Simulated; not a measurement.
# Structure relaxation of Al₃Pd₂

Level of theory: DFT PBE, scalar-relativistic, plane waves, PAW. Cutoff 420 eV, Γ-centred k mesh, Gaussian smearing, no spin polarisation in the final step.

Al₃Pd₂ was placed on the corundum structure type (R-3c, No. 167), with Pd in place of Al, Al in place of O, at a guessed volume.

```xyz
10
Lattice="2.9419 1.6985 5.3547 -2.9419 1.6985 5.3547 0.0000 -3.3970 5.3547" Properties=species:S:1:pos:R:3 pbc="T T T"
Al   -1.1400   -1.6985    6.6934
Al    2.0410   -0.1380    6.6934
Al   -0.9010    1.8365    6.6934
Al    1.1400    1.6985    9.3708
Al   -2.0410    0.1380    9.3708
Al    0.9010   -1.8365    9.3708
Pd    0.0000    0.0000   13.6896
Pd    0.0000    0.0000   10.4067
Pd    0.0000    0.0000    2.3746
Pd    0.0000    0.0000    5.6575
```

Steps on the 6×6×6 mesh (10 atoms). 11 of 13 steps are shown, and the free energy counts from the last. Trial steps that were taken back and renewals of the plane-wave basis can be among the rows.

```
step  ΔF (meV/atom) V (Å³/atom) P (GPa) largest force component (eV/Å)
   1          413.4        16.05    25.43                           1.032
   2          196.1        18.16     6.49                           0.774
   3          110.5        19.10    -1.07                           0.240
   4           88.5        19.12    -4.49                           0.823
   5           40.7        18.30    -3.55                           0.380
   6           23.2        17.06     0.09                           0.229
   8           16.5        17.01    -0.33                           0.020
  10            3.8        16.96     1.11                           0.025
  11            0.8        17.07     0.28                           0.009
  12            0.1        17.03     0.08                           0.009
  13            0.0        17.03     0.08                           0.009
```

A final relaxation ran on a 12×12×12 mesh. The relaxed crystal, R-3c (No. 167):

```cif
data_structure
_symmetry_space_group_name_H-M 'R-3c:H'
_symmetry_Int_Tables_number 167
_cell_length_a 5.4386
_cell_length_b 5.4386
_cell_length_c 19.9233
_cell_angle_alpha 90.000
_cell_angle_beta 90.000
_cell_angle_gamma 120.000
_cell_volume 510.35
loop_
_atom_site_label
_atom_site_type_symbol
_atom_site_symmetry_multiplicity
_atom_site_Wyckoff_symbol
_atom_site_fract_x
_atom_site_fract_y
_atom_site_fract_z
_atom_site_occupancy
Al1 Al 18 e 0.38961 0.00000 0.25000 1
Pd1 Pd 12 c 0.00000 0.00000 0.32379 1
```

```yaml
Volume_per_atom: 17.01 Å³
Density: 5.74 g/cm³
Energy_over_the_elements: -0.51 eV/atom
Gap_on_the_12×12×12_mesh: 0 eV (a metal)
```

Formation energies are uncorrected and refer to the elements' standard structures at the same level.

The final run used a 12×12×12 mesh on its 10-atom cell and 0.10 eV smearing. For metals, differences of a few meV/atom aren't resolved.

Symmetry constrained the relaxation, so the result can be a saddle point.

Cost: 3 runs of about 12 core-minutes in all, on Arm Neoverse V1 (shared hosts).